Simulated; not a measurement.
**Ag started on a Si site in β-Si3N4, 42 atoms, charge −3 (first site at 0.232, 0.406, 0.417 in fractions of the cell)**

All numbers come from an electronic-structure code (PAW, plane waves, no spin–orbit coupling) at the single k point (¼, ¼, ¼) without its symmetry partners. The atoms were relaxed with PBEsol in a fixed cell; other functionals are single points on those atoms unless said otherwise. The valence top and gap of the host come from its small cell on a dense mesh, with the band extrema sought between the mesh points, lined up by the mean potential, PBEsol gap 4.19 eV, HSE06 gap 5.76 eV. The charge correction uses an assumed dielectric constant of 8.

Cell: a = 7.625 Å, b = 7.625 Å, c = 8.731 Å, α = 90.00°, β = 90.00°, γ = 120.00°.

Nearest atoms after relaxation, from the placed atom (for vacancies from the middle of the vacant sites): N at 2.07 Å, N at 2.08 Å, N at 2.08 Å, N at 2.08 Å, Si at 2.92 Å, Si at 2.93 Å, Si at 2.97 Å, N at 3.03 Å.

Chemical potentials μ are those of reference phases of the elements at zero temperature by the same functional (the usual solids, diamond for C, grey Sn, and the molecules H2, N2, O2, F2, Cl2, Br2 and S8).

| functional | E(defect) − E(host) − Σ nμ + q·E_VBM (eV) | monopole (eV) | alignment (eV) | formation energy at E_F = VBM (eV) | moment (μB) | wall time, shared host |
| --- | --- | --- | --- | --- | --- | --- |
| PBEsol | 13.35 | 3.00 | -0.83 | 15.52 | 0 (no spin) | 21 s on 7 threads of Neoverse-V2 (relaxation) |

Estimate the formation energy and moment that HSE06 gives on these atoms.

18.44 eV at E_F = VBM (16.15 eV before the monopole term 3.00 eV and the alignment -0.71 eV), moment 0 (no spin).

HSE06 one-electron levels near the gap (the ten most localised at most), from the host's valence top, not corrected for the charge's images:

| level (eV) | spin | filling | atoms sharing it | element of the atom with most weight |
| --- | --- | --- | --- | --- |
| -0.26 | both | 2.00 | 8.2 | N |
| 0.02 | both | 2.00 | 6.5 | N |
| 0.35 | both | 2.00 | 6.8 | Ag |
| 1.11 | both | 2.00 | 5.0 | Ag |
| 1.30 | both | 2.00 | 4.5 | Ag |
| 1.55 | both | 2.00 | 4.8 | Ag |

All elements are taken at their own reference at once; growth conditions shift these energies, within the limits that competing phases set.

One k point and a cell of this size can leave errors of several tenths of an eV in such numbers.

With silver in place of silicon, the charge of −3 formally corresponds to Ag(I) with a filled 4d shell. The occupied Ag-weighted levels from 1.11 to 1.55 eV lie in the lower part of the HSE06 gap and are each shared by about five atoms. This suggests antibonding mixtures of Ag 4d and N 2p rather than pure d states. Short Ag–N contacts, imposed by a site made for the much smaller silicon, probably strengthen this repulsion and push the levels up from the valence band.

The very large formation energy applies to an electron-rich defect with the Fermi level at the valence top, its least favourable position; it falls by three times any rise in the Fermi level. The higher HSE06 value probably reflects largely a deeper valence top, which enters threefold at this charge. The filled gap levels suggest that the centre could capture holes, but without total energies for other charge states, neither its acceptor transition levels nor the Fermi-level range where this state is preferred can be established.
